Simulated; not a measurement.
Level of theory: DFT PBE, scalar-relativistic, plane waves, PAW. All cells share a 420 eV cutoff and Γ-centred k meshes spaced at most about 0.3 Å⁻¹ (2π included). No spin polarisation.

Temperature and zero-point effects are left out.

Two forms of Mg2CdS3 were relaxed alike.

A. Space group P-3m1 (No. 164), trigonal, a = 3.764 Å, c = 9.234 Å. Mg has 6 S at 2.63–2.64 Å; around Cd lie 6 S at 2.72 Å; around S on a site of symmetry 3m lie 3 Mg at 2.63 Å and 3 Cd at 2.72 Å; S on a site of symmetry -3m is surrounded by 6 Mg at 2.64 Å.

B. Space group Cmc2_1 (No. 36), orthorhombic, a = 12.279 Å, b = 7.089 Å, c = 6.622 Å. Around Mg lie 4 S at 2.46–2.47 Å; around Cd lie 4 S at 2.56–2.57 Å; around S on a site of symmetry m lie 2 Mg at 2.46 Å and 2 Cd at 2.56–2.57 Å; around S on a site of symmetry 1 lie 3 Mg at 2.46–2.47 Å and 1 Cd at 2.57 Å.

Question: Which is lower in energy, and by how much?

Answer: B is lower, by 57 meV/atom. A has Mg and Cd ordered on rock salt sites, space group P-3m1 (No. 164), 18.9 Å³/atom and a gap of 1.69 eV on its mesh; B has Mg and Cd ordered on wurtzite sites, space group Cmc2_1 (No. 36), 24.0 Å³/atom and a gap of 2.56 eV. Counting S atoms around Cd and Mg (those within 1.25 times the shortest such distance or 1.15 times the sum of covalent radii), A has Mg 6, Cd 6 and B has Mg 4, Cd 4. The lower one is the more open, so pressure narrows the difference. Both come from invented guesses.

Kohn–Sham gaps at this level usually fall short of measured ones. Cells relaxed within their symmetry can be saddle points.
